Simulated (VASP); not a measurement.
# BP: parallel tempering

BP, F-43m (no. 216), 8 atoms in the cell. PBE, parallel tempering; PAW potentials P, B (PBE set).

Ensemble: parallel tempering; Temperatures (K): 300, 330, 363, 399; Steps between swap attempts: 5.

## Input

01/INCAR:
```
GGA = PE
PREC = Normal
ENCUT = 320
EDIFF = 1e-05
NELMIN = 4
NELM = 60
ALGO = Normal
LREAL = Auto
LASPH = .TRUE.
ISMEAR = 0
SIGMA = 0.05
ISYM = 0
LWAVE = .FALSE.
LCHARG = .FALSE.
IBRION = 0
NSW = 400
POTIM = 1.0
ISIF = 2
RANDOM_SEED = 231302 0 0
MDALGO = 3
LANGEVIN_GAMMA = 10 10
IMAGES = 4
LTEMPER = .TRUE.
NTEMPER = 5
TEBEG = 300
TEEND = 300
```

02/INCAR:
```
GGA = PE
PREC = Normal
ENCUT = 320
EDIFF = 1e-05
NELMIN = 4
NELM = 60
ALGO = Normal
LREAL = Auto
LASPH = .TRUE.
ISMEAR = 0
SIGMA = 0.05
ISYM = 0
LWAVE = .FALSE.
LCHARG = .FALSE.
IBRION = 0
NSW = 400
POTIM = 1.0
ISIF = 2
RANDOM_SEED = 231303 0 0
MDALGO = 3
LANGEVIN_GAMMA = 10 10
IMAGES = 4
LTEMPER = .TRUE.
NTEMPER = 5
TEBEG = 330
TEEND = 330
```

03/INCAR:
```
GGA = PE
PREC = Normal
ENCUT = 320
EDIFF = 1e-05
NELMIN = 4
NELM = 60
ALGO = Normal
LREAL = Auto
LASPH = .TRUE.
ISMEAR = 0
SIGMA = 0.05
ISYM = 0
LWAVE = .FALSE.
LCHARG = .FALSE.
IBRION = 0
NSW = 400
POTIM = 1.0
ISIF = 2
RANDOM_SEED = 231304 0 0
MDALGO = 3
LANGEVIN_GAMMA = 10 10
IMAGES = 4
LTEMPER = .TRUE.
NTEMPER = 5
TEBEG = 363
TEEND = 363
```

04/INCAR:
```
GGA = PE
PREC = Normal
ENCUT = 320
EDIFF = 1e-05
NELMIN = 4
NELM = 60
ALGO = Normal
LREAL = Auto
LASPH = .TRUE.
ISMEAR = 0
SIGMA = 0.05
ISYM = 0
LWAVE = .FALSE.
LCHARG = .FALSE.
IBRION = 0
NSW = 400
POTIM = 1.0
ISIF = 2
RANDOM_SEED = 231305 0 0
MDALGO = 3
LANGEVIN_GAMMA = 10 10
IMAGES = 4
LTEMPER = .TRUE.
NTEMPER = 5
TEBEG = 399
TEEND = 399
```

INCAR:
```
SYSTEM = BP
ALGO     = Normal         ! electronic algorithm
EDIFF    = 1E-5           ! SCF threshold, eV
ENCUT    = 320            ! plane-wave cutoff, eV
GGA      = PE             ! functional
IBRION   = 0              ! ionic algorithm
IMAGES   = 4            
ISIF     = 2              ! what is computed and relaxed
ISMEAR   = 0              ! smearing method
ISYM     = 0            
LANGEVIN_GAMMA= 10 10        
LASPH    = .TRUE.         ! aspherical terms in the spheres
LCHARG   = .FALSE.        ! write CHGCAR
LREAL    = Auto         
LTEMPER  = .TRUE.       
LWAVE    = .FALSE.        ! write WAVECAR
MDALGO   = 3            
NELM     = 60             ! most SCF steps
NELMIN   = 4            
NSW      = 400            ! ionic steps
NTEMPER  = 5            
POTIM    = 1.0            ! step
PREC     = Normal         ! precision mode
RANDOM_SEED= 231302 0 0   
SIGMA    = 0.05           ! smearing width, eV
TEBEG    = 300          
TEEND    = 300           
```

KPOINTS:
```
k-points
0
Monkhorst-Pack
  2 2 2
```

01/POSCAR:
```
BP
1.0
    4.5380000000      0.0000000000      0.0000000000
    0.0000000000      4.5380000000      0.0000000000
    0.0000000000      0.0000000000      4.5380000000
P B
4 4
Direct
    0.2500000000      0.2500000000      0.2500000000
    0.2500000000      0.7500000000      0.7500000000
    0.7500000000      0.2500000000      0.7500000000
    0.7500000000      0.7500000000      0.2500000000
    0.0000000000      0.0000000000      0.0000000000
    0.0000000000      0.5000000000      0.5000000000
    0.5000000000      0.0000000000      0.5000000000
    0.5000000000      0.5000000000      0.0000000000
```

02/POSCAR:
```
BP
1.0
    4.5380000000      0.0000000000      0.0000000000
    0.0000000000      4.5380000000      0.0000000000
    0.0000000000      0.0000000000      4.5380000000
P B
4 4
Direct
    0.2500000000      0.2500000000      0.2500000000
    0.2500000000      0.7500000000      0.7500000000
    0.7500000000      0.2500000000      0.7500000000
    0.7500000000      0.7500000000      0.2500000000
    0.0000000000      0.0000000000      0.0000000000
    0.0000000000      0.5000000000      0.5000000000
    0.5000000000      0.0000000000      0.5000000000
    0.5000000000      0.5000000000      0.0000000000
```

03/POSCAR:
```
BP
1.0
    4.5380000000      0.0000000000      0.0000000000
    0.0000000000      4.5380000000      0.0000000000
    0.0000000000      0.0000000000      4.5380000000
P B
4 4
Direct
    0.2500000000      0.2500000000      0.2500000000
    0.2500000000      0.7500000000      0.7500000000
    0.7500000000      0.2500000000      0.7500000000
    0.7500000000      0.7500000000      0.2500000000
    0.0000000000      0.0000000000      0.0000000000
    0.0000000000      0.5000000000      0.5000000000
    0.5000000000      0.0000000000      0.5000000000
    0.5000000000      0.5000000000      0.0000000000
```

04/POSCAR:
```
BP
1.0
    4.5380000000      0.0000000000      0.0000000000
    0.0000000000      4.5380000000      0.0000000000
    0.0000000000      0.0000000000      4.5380000000
P B
4 4
Direct
    0.2500000000      0.2500000000      0.2500000000
    0.2500000000      0.7500000000      0.7500000000
    0.7500000000      0.2500000000      0.7500000000
    0.7500000000      0.7500000000      0.2500000000
    0.0000000000      0.0000000000      0.0000000000
    0.0000000000      0.5000000000      0.5000000000
    0.5000000000      0.0000000000      0.5000000000
    0.5000000000      0.5000000000      0.0000000000
```

Commands:
```
cat potpaw_PBE.64/P/POTCAR potpaw_PBE.64/B/POTCAR > POTCAR
mpirun -np 4 vasp_std > vasp.out
```

## Result

Mean potential energy by target temperature, over all images (they swap their temperatures):

| Target temperature (K) | Mean potential energy (eV/atom) |
|---|---|
| 300 | -6.3634 |
| 330 | -6.3597 |
| 363 | -6.3554 |
| 399 | -6.3542 |

01/OSZICAR:
```
N       E                     dE             d eps       ncg     rms          rms(c)
DAV:   1     0.628864733083E+02    0.62886E+02   -0.10499E+04   168   0.915E+02
DAV:   2    -0.492258994507E+02   -0.11211E+03   -0.10543E+03   225   0.175E+02
DAV:   3    -0.540208970436E+02   -0.47950E+01   -0.47449E+01   208   0.371E+01
DAV:   4    -0.540964585676E+02   -0.75562E-01   -0.75369E-01   203   0.512E+00
DAV:   5    -0.540992499898E+02   -0.27914E-02   -0.27908E-02   216   0.752E-01    0.146E+01
DAV:   6    -0.515841083015E+02    0.25151E+01   -0.52165E+00   210   0.106E+01    0.790E+00
DAV:   7    -0.511969984805E+02    0.38711E+00   -0.92774E-01   220   0.475E+00    0.254E+00
DAV:   8    -0.511691266340E+02    0.27872E-01   -0.10171E-01   235   0.176E+00    0.460E-01
DAV:   9    -0.511711921641E+02   -0.20655E-02   -0.32289E-03   168   0.353E-01    0.170E-01
DAV:  10    -0.511718388755E+02   -0.64671E-03   -0.81918E-04   203   0.170E-01    0.372E-02
DAV:  11    -0.511719339427E+02   -0.95067E-04   -0.12083E-04   208   0.728E-02    0.390E-02
DAV:  12    -0.511719374854E+02   -0.35427E-05   -0.70532E-06   139   0.171E-02
[... left out ...]
    371 T=   314. E= -.50590738E+02 F= -.50915893E+02 E0= -.50915893E+02  EK= 0.32515E+00 SP= 0.00E+00 SK= 0.00E+00
    399 T=   492. E= -.50439181E+02 F= -.50947862E+02 E0= -.50947862E+02  EK= 0.50868E+00 SP= 0.00E+00 SK= 0.00E+00
[... last step whole ...]
       N       E                     dE             d eps       ncg     rms          rms(c)
DAV:   1    -0.509422822103E+02    0.55868E-02   -0.12829E-02   168   0.131E+00    0.110E-01
DAV:   2    -0.509425952100E+02   -0.31300E-03   -0.32097E-03   208   0.363E-01    0.513E-02
DAV:   3    -0.509425855830E+02    0.96271E-05   -0.29166E-05   176   0.376E-02    0.366E-02
DAV:   4    -0.509425778811E+02    0.77019E-05   -0.18470E-05   144   0.285E-02
    400 T=   508. E= -.50417288E+02 F= -.50942578E+02 E0= -.50942578E+02  EK= 0.52529E+00 SP= 0.00E+00 SK= 0.00E+00
```

Limits: 400 fs of 8 atoms are too short for converged averages; the cell is only 4.5 Å across, so each atom moves in step with near copies of itself.

VASP 6.6.1 took 459 s on 4 cores (Intel Xeon 6975P-C (Granite Rapids)), a shared host.
